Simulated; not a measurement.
Computed with DFT PBE, scalar-relativistic, plane waves, PAW. Cutoff 420 eV, Γ-centred meshes of about 0.25 Å⁻¹ or finer for metals and 0.3 Å⁻¹ for insulators (2π included), Gaussian smearing. No spin polarisation.

Temperature and zero-point effects are left out.

Compare these two cells of LaAgSO, each relaxed at this level.

A.

```yaml
crystal:
  lattice:
    - [2.07024, 1.19525, 5.37443]
    - [-2.07024, 1.19525, 5.37443]
    - [0.00000, -2.39051, 5.37443]
  atoms:
    - { symbol: La, position: [0.22068, 0.22068, 0.22068] }
    - { symbol: Ag, position: [0.71703, 0.71703, 0.71703] }
    - { symbol: S, position: [0.02520, 0.02520, 0.02520] }
    - { symbol: O, position: [0.53709, 0.53709, 0.53709] }
```

B.

```yaml
crystal:
  lattice:
    - [2.06766, 1.19376, 10.60409]
    - [-2.06766, 1.19376, 10.60409]
    - [0.00000, -2.38752, 10.60409]
  atoms:
    - { symbol: La, position: [0.61931, 0.61931, 0.61931] }
    - { symbol: La, position: [0.38068, 0.38068, 0.38068] }
    - { symbol: Ag, position: [0.19412, 0.19412, 0.19412] }
    - { symbol: Ag, position: [0.80588, 0.80588, 0.80588] }
    - { symbol: S, position: [0.10697, 0.10697, 0.10697] }
    - { symbol: S, position: [0.89303, 0.89303, 0.89303] }
    - { symbol: O, position: [0.69397, 0.69397, 0.69397] }
    - { symbol: O, position: [0.30603, 0.30603, 0.30603] }
```

Question: Which would you expect to be lower, and how large is the difference?

Answer: B is lower, by 190 meV/atom. A has space group R3m (No. 160), 19.9 Å³/atom and a gap of 0.98 eV on its mesh; B has space group R-3m (No. 166), 19.6 Å³/atom and a gap of 1.57 eV. Counting O or S atoms around Ag and La (for each partner element, those within 1.25 times its shortest distance or 1.15 times the sum of covalent radii, where it is the nearest in units of that sum or under 1.3; a plus sign parts groups by distance over the sum of covalent radii), A has La 3+4, Ag 3 and B has La 7, Ag 4. In A, La is surrounded by 3 O at 2.41 Å, 4 S at 3.15–3.26 Å and 6 Ag at 3.55–3.64 Å; Ag is surrounded by 3 S at 2.42 Å, 1 O at 2.90 Å, 3 O at 3.44 Å and 6 La at 3.55–3.64 Å; around S lie 3 Ag at 2.42 Å and 4 La at 3.15–3.26 Å; O is surrounded by 3 La at 2.41 Å. In B, La has 4 O at 2.37–2.47 Å, 3 S at 3.05 Å and 3 Ag at 3.77 Å; around Ag lie 3 S at 2.60 Å, 1 S at 2.77 Å, 3 Ag at 2.96 Å, 1 O at 3.56 Å and 3 La at 3.77 Å; around S lie 3 Ag at 2.60 Å, 1 Ag at 2.77 Å and 3 La at 3.05 Å; O is surrounded by 4 La at 2.37–2.47 Å. Both come from trial cells of a structure search, whose lowest cell (P4/nmm, 19.0 Å³/atom) lies 18 meV/atom below the lower of the two. The part of the Crystallography Open Database at hand lists LaAgSO in space group No. 129, which no cell shown has.

Kohn–Sham gaps at this level usually fall short of measured ones. Cells relaxed within their symmetry can be saddle points. Some candidate types were left out of the draw beforehand, so a known form may be missing.

Run times: 3 of the runs behind this (PBE cell relaxation; inputs of 4 to 8 atoms) took 3.1 to 12 min of wall time each, on one thread of Arm Neoverse V1. Launch command: `dft run input.yaml --threads 1 --pin off --max-ram 2560MiB --backend cpu --events-out ev --progress --plain --runs-dir out`. The hosts were shared with other jobs. The program was a development build.
